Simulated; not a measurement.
Candidate structures of SbRu

All numbers below come from DFT, PBE, all-electron LAPW, scalar-relativistic.

Each cell is taken as listed (from a database or a relaxation; residual pressures are under 0.6 GPa and forces under 0.08 eV/Å), on meshes of about 0.2 Å⁻¹ spacing; energies are extrapolated to zero smearing, with no zero-point or thermal terms. Other structures, the observed one among them, may be missing from this set and lie lower. No run is spin-polarised.

No spin–orbit coupling, which matters for the heavy atoms here.

Question: Order the structures by energy per atom, lowest first, and give the differences.
A.
Space group P6_3mc (No. 186). a = 4.093 Å, b = 4.093 Å, c = 7.081 Å, α = 90.00°, β = 90.00°, γ = 120.00°
```tsv
atom	site	symmetry	x	y	z
Ru	2b	3m.	0.3333	0.6667	0.0059
Sb	2b	3m.	0.3333	0.6667	0.3701
```
(wurtzite type, relaxed by us; 9×9×5 mesh on the primitive cell, smearing 0.05 eV, P = 0.0 GPa)
B.
Space group Fm-3m (No. 225). a = 5.388 Å, b = 5.388 Å, c = 5.388 Å, α = 90.00°, β = 90.00°, γ = 90.00°
| atom | site | symmetry | x | y | z |
| --- | --- | --- | --- | --- | --- |
| Ru | 4a | m-3m | 0.0000 | 0.0000 | 0.0000 |
| Sb | 4b | m-3m | 0.5000 | 0.0000 | 0.0000 |
(rocksalt type, relaxed by us; 12×12×12 mesh on the primitive cell, smearing 0.08 eV, P = 0.0 GPa)

Answer: B (0 meV/atom), A (132 meV/atom).

Of two timed runs behind this (inputs of 2 to 4 atoms), the shorter took 55 s of wall time and the longer 4.8 min, on one thread of Arm Neoverse V1 (where recorded). Some hosts were shared with other jobs. The program was a development build.
